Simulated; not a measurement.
The calculation used DFT PBE, scalar-relativistic, plane waves, PAW. All cells share a 420 eV cutoff and Γ-centred k meshes spaced at most about 0.3 Å⁻¹ (2π included). No spin polarisation.

Temperature and zero-point effects are left out.

Two relaxed structures of MgCd2Se3:

A.

Space group P6_3mc (No. 186). a = 4.342 Å, b = 4.342 Å, c = 21.169 Å, α = 90.00°, β = 90.00°, γ = 120.00°
| atom | site | symmetry | x | y | z |
| --- | --- | --- | --- | --- | --- |
| Mg | 2b | 3m. | 0.6667 | 0.3333 | 0.3318 |
| Cd | 2b | 3m. | 0.6667 | 0.3333 | 0.9985 |
| Cd | 2b | 3m. | 0.6667 | 0.3333 | 0.6689 |
| Se | 2b | 3m. | 0.6667 | 0.3333 | 0.1253 |
| Se | 2b | 3m. | 0.6667 | 0.3333 | 0.4549 |
| Se | 2b | 3m. | 0.6667 | 0.3333 | 0.7957 |

B.

Space group P3m1 (No. 156). a = 4.344 Å, b = 4.344 Å, c = 21.162 Å, α = 90.00°, β = 90.00°, γ = 120.00°
```tsv
atom	site	symmetry	x	y	z
Mg	1a	3m.	0.0000	0.0000	0.1691
Mg	1c	3m.	0.6667	0.3333	0.3284
Cd	1a	3m.	0.0000	0.0000	0.4950
Cd	1a	3m.	0.0000	0.0000	0.8354
Cd	1c	3m.	0.6667	0.3333	0.6651
Cd	1c	3m.	0.6667	0.3333	0.0059
Se	1a	3m.	0.0000	0.0000	0.2919
Se	1a	3m.	0.0000	0.0000	0.6219
Se	1a	3m.	0.0000	0.0000	0.9624
Se	1c	3m.	0.6667	0.3333	0.1329
Se	1c	3m.	0.6667	0.3333	0.4515
Se	1c	3m.	0.6667	0.3333	0.7922
```

**Question.** Which arrangement of the elements on these sites is preferred, and by what margin?

**Answer.** They are level within the accuracy (under 1 meV/atom apart). The two share one framework of sites and differ in which element sits where. A has Mg and Cd ordered on wurtzite sites, space group P6_3mc (No. 186), 28.8 Å³/atom and a gap of 1.01 eV on its mesh; B has Mg and Cd ordered on wurtzite sites, space group P3m1 (No. 156), 28.8 Å³/atom and a gap of 0.91 eV. Counting Se atoms around Cd and Mg (those within 1.25 times the shortest such distance or 1.15 times the sum of covalent radii, 1.27 where that leaves under three), A and B both have Mg 4, Cd 4. In A, Mg has 4 Se at 2.61–2.62 Å; Cd on its first site has 4 Se at 2.67–2.68 Å; Se on its first site has 4 Cd at 2.67–2.68 Å; 3 more sites not described. In B, Mg on its first site has 4 Se at 2.60–2.62 Å; around Cd on its first site lie 4 Se at 2.67–2.69 Å; Se on its first site is surrounded by 4 Mg at 2.60–2.62 Å; 9 more sites not described. Both come from invented guesses.

Kohn–Sham gaps at this level usually fall short of measured ones. Cells relaxed within their symmetry can be saddle points.
